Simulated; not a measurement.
# Polymorphs of B3Sb2P

All numbers below come from DFT PBE, scalar-relativistic, plane waves, PAW. All cells share a 420 eV cutoff and Γ-centred k meshes spaced at most about 0.3 Å⁻¹ (about 0.25 or finer for metals, 2π included). No spin polarisation.

The zero of energy is the elements' standard structures at the same level; no fitted shifts are applied. The references include black phosphorus.

These are static total energies at zero pressure. Only the structures computed here compete, so a lower one can exist. No dispersion correction is applied, so the spacing and binding between layers, chains or molecules are poorly described (P-6m2), and this can change margins and order among such cells. Spin–orbit coupling, which can matter for Sb, is left out. The reference form of P is held partly by dispersion forces, which this level lacks.

Invented guesses were relaxed alike, and ends that match in structure were merged. ΔE counts from the first row. Coordination counts B or Sb atoms around P (for each partner element, those within 1.25 times its shortest distance or 1.15 times the sum of covalent radii, where it is the nearest in units of that sum or under 1.3; the shortest distance is added where it exceeds 1.18 times the sum of covalent radii). The ends were matched against large subsets of the Crystallography Open Database and the Materials Project, so a missing match doesn't prove that a structure is unreported.

| # | reached from | type and space group | atoms | Å³/atom | coordination | ΔE (meV/atom) | gap on mesh (eV) | in databases |
| --- | --- | --- | --- | --- | --- | --- | --- | --- |
| 1 | Eu2Si3Au type (P-6m2) | P-6m2 (No. 187) | 6 | 16.4 | P 3 | 0 | 0.00 | no match |
| 2 | random cell | P4/mmm (No. 123) | 6 | 21.5 | P 4 | 333 | 0.00 | no match |
| 3 | CeGa2Ni3 type (Cmmm) | Cmmm (No. 65) | 6 | 15.6 | P 8 from 3.2 Å | 396 | 0.00 | no match |
| 4 | random cell | I4/mmm (No. 139) | 6 | 14.5 | P 4 | 567 | 0.00 | no match |
| 5 | NaSn2Pd3 type (P6mm), changed on relaxing | P6/mmm (No. 191) | 6 | 16.9 | P 12 from 3.8 Å | 1145 | 0.00 | no match |
| 6 | ScCo3B2 type (P6/mmm) | P6/mmm (No. 191) | 6 | 17.2 | P 6 from 3.5 Å | 1285 | 0.00 | no match |

The lowest: Space group P-6m2 (No. 187), hexagonal, a = 3.191 Å, c = 11.129 Å. B on its first site is surrounded by 3 B at 1.84 Å and 6 Sb at 2.80 Å; B on its second site has 3 P at 1.84 Å; B on its third site has 3 B at 1.84 Å and 6 Sb at 2.80 Å; around Sb lie 6 B at 2.80 Å and 6 Sb at 3.19 Å; P is surrounded by 3 B at 1.84 Å. Its energy over the elements is +0.41 eV/atom. It can't be a ground state, since the elements alone are lower. An observed structure of this formula, if there is one, may be missing.

```cif
data_structure
_symmetry_space_group_name_H-M 'P-6m2'
_symmetry_Int_Tables_number 187
_cell_length_a 3.1910
_cell_length_b 3.1910
_cell_length_c 11.1288
_cell_angle_alpha 90.000
_cell_angle_beta 90.000
_cell_angle_gamma 120.000
_cell_volume 98.14
loop_
_atom_site_label
_atom_site_type_symbol
_atom_site_symmetry_multiplicity
_atom_site_Wyckoff_symbol
_atom_site_fract_x
_atom_site_fract_y
_atom_site_fract_z
_atom_site_occupancy
B1 B 1 b 0.00000 0.00000 0.50000 1
B2 B 1 c 0.33333 0.66667 0.00000 1
B3 B 1 d 0.33333 0.66667 0.50000 1
Sb1 Sb 2 i 0.66667 0.33333 0.31047 1
P1 P 1 a 0.00000 0.00000 0.00000 1
```

The second: Space group P4/mmm (No. 123), tetragonal, a = 5.242 Å, c = 4.695 Å. B on a site of symmetry 4/mmm is surrounded by 2 B at 1.56 Å; B on a site of symmetry 4mm has 2 B at 1.56–1.57 Å and 4 Sb at 2.74 Å; around Sb lie 2 P at 2.62 Å and 4 B at 2.74 Å; P has 4 Sb at 2.62 Å. Counting B or Sb atoms around P, the first has P 3 and the second has P 4. The first holds B–B nets (shortest 1.84 Å); the second holds B–B chains (shortest 1.56 Å). Cells relaxed within their symmetry can be saddle points.

```cif
data_structure
_symmetry_space_group_name_H-M 'P4/mmm'
_symmetry_Int_Tables_number 123
_cell_length_a 5.2416
_cell_length_b 5.2416
_cell_length_c 4.6947
_cell_angle_alpha 90.000
_cell_angle_beta 90.000
_cell_angle_gamma 90.000
_cell_volume 128.98
loop_
_atom_site_label
_atom_site_type_symbol
_atom_site_symmetry_multiplicity
_atom_site_Wyckoff_symbol
_atom_site_fract_x
_atom_site_fract_y
_atom_site_fract_z
_atom_site_occupancy
B1 B 1 c 0.50000 0.50000 0.00000 1
B2 B 2 h 0.50000 0.50000 0.66767 1
Sb1 Sb 2 e 0.00000 0.50000 0.50000 1
P1 P 1 b 0.00000 0.00000 0.50000 1
```

Some structure types and database cells were kept out of the candidates from the start, so a known form may be missing.
